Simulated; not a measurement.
Level of theory: DFT PBE+D3(BJ), scalar-relativistic, plane waves, PAW. Settings: cutoff 420 eV, Γ-centred meshes spaced at most about 0.3 Å⁻¹ (2π included), Gaussian smearing. No spin polarisation.

These are static total energies at zero pressure. All are two-dimensional sheets, periodic along a and b, with vacuum along c.

Question: Order these relaxed structures of GeS by energy, lowest first, with the energy over the lowest of them.
A. Layer group p-3m1 (No. 72), a = 3.467 Å, b = 3.467 Å, γ = 120.0°, thickness 6.37 Å between the outermost nuclei. Ge at height 0.00 Å has 3 S at 2.42 Å; S at height 1.36 Å has 3 Ge at 2.42 Å.
B. Layer group p-3m1 (No. 72), a = 3.474 Å, b = 3.474 Å, γ = 120.0°, thickness 5.82 Å between the outermost nuclei. Ge at height 0.00 Å has 3 S at 2.42 Å; S at height 1.36 Å has 3 Ge at 2.42 Å.

Answer: B (0 meV/atom), A (11 meV/atom). Counting S atoms around Ge (those within 1.25 times the shortest such distance or 1.15 times the sum of covalent radii): B has Ge 3; A has Ge 3. Both come from invented guesses.

Cells relaxed within their symmetry can be saddle points. Some structure types and database cells were kept out of the candidates from the start, so a known form may be missing.
